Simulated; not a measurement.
A family of layers: square monolayers

Prototype: one atom in a square cell. PBE lacks dispersion, which leaves layered or molecular solids underbound, be they references or the compound itself.

All-electron LAPW under PBE, scalar-relativistic, energies extrapolated to zero smearing. The layers were relaxed in their plane on PAW files from one prototype, symmetry kept; their stability wasn't tested. The level is the work function. Single points take 16 Å of vacuum, k spacings of 0.16 to 0.22 Å⁻¹ and smearing of 0.02 to 0.05 eV, without spin–orbit coupling or spin polarisation. Formation energies count from Al fcc, As grey As, Mg hcp, P black P, Pt fcc, Ta bcc, V bcc, W bcc.

```csv
layer,a (Å),thickness (Å),gap (eV),level (eV),ΔE(formation) (eV/atom)
Ta,?,0.00,0.00,4.92,2.84
V,2.300,0.00,0.00,4.98,2.18
P,2.281,0.00,0.00,5.00,0.51
As,2.576,0.00,0.00,5.06,0.63
Pt,2.522,0.00,0.00,6.19,1.34
Mg,2.957,0.00,0.00,?,0.80
W,2.500,0.00,0.00,5.25,?
Al,2.649,0.00,0.00,4.39,0.97
```

Give the missing entry: row "Mg", column "level (eV)".

3.54.

What belongs in the row "Ta", column "a (Å)"?

2.588.

Give the missing entry: row "W", column "ΔE(formation) (eV/atom)".

3.19.

Cost: 8 timed runs behind this needed 2.9 to 94 s of wall time each (median 26 s), on 2 threads of various Arm Neoverse and Intel Xeon processors. Launch command: `dft run input.yaml --threads 2 --pin off --max-ram 4096MiB --backend cpu --events-out ev --progress --plain --runs-dir out`. The hosts were shared, and the program was a development build.
